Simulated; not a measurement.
## A series in volume per atom on SnO2

All results are calculated. Density functional stress and forces at fixed atoms, pressure and stress positive in compression, spin-unpolarised plane waves.

Cell of the first row (space group Fm-3m, No. 225):
```
CELL_PARAMETERS angstrom
0.00000 2.55960 2.55960
2.55960 0.00000 2.55960
2.55960 2.55960 0.00000
ATOMIC_POSITIONS crystal
Sn 0.00000 0.00000 0.00000
O 0.25000 0.25000 0.25000
O 0.75000 0.75000 0.75000
```

Settings of every row: periodic directions 3; functional r2SCAN; spin orbit no; potentials PAW; wave cutoff 500 eV; k mesh 8x8x8; smearing width 0.02 eV.

Limits: the cell comes from a prototype or a list of computed structures and needn't be the stable phase.

Limits of some rows: small gap without spin-orbit coupling (row 2, 3, 4, 5); metal, k mesh may be coarse (row 4, 5).

```csv
row,volume per atom (Å³),pressure (GPa)
1,11.179,-6.48
2,11.336,-9.12
3,11.674,-14.05
4,12.096,-18.98
5,12.549,?
```

Question: what pressure should row 5 give?

Worked fit of pressure. Take u = (V_r/V)^(2/3) − 1 with V_r = 11.505 Å³ an atom, which is twice the finite (Eulerian) strain; such expansions in the strain, on which the Birch-Murnaghan equation of state is built, carry the rest volume and the bulk modulus. The shown rows have u = 0.01935, 0.00991, -0.00967, -0.03284. Least squares give pressure = −11.703 + 251.92 × u + 924 × u² GPa; a straight line predicts inner rows, each left out in turn, worse (root mean square 0.39 against 0.01 GPa). All shown rows lie on it to the printed digit. The withheld row has u = -0.05626, so the fit gives −11.703 + 251.92 × (-0.05626) + 924 × (-0.05626)² = -22.95 GPa.

The calculation gave -23.22 GPa. The fit lies 0.27 GPa (1.2 % of the value, 1.6 % of the column's range) above it; its largest miss of a shown row is 0.00 GPa. This row lies beyond the range of the fit.

Run times: 5 timed runs behind this (r2SCAN single point; inputs of 3 atoms) took 1 to 2.5 s of wall time each (median 1.9 s), on 2 to 4 threads of Intel Xeon at 2.7 GHz (where recorded). Some hosts were shared with other jobs. The program was a development build.
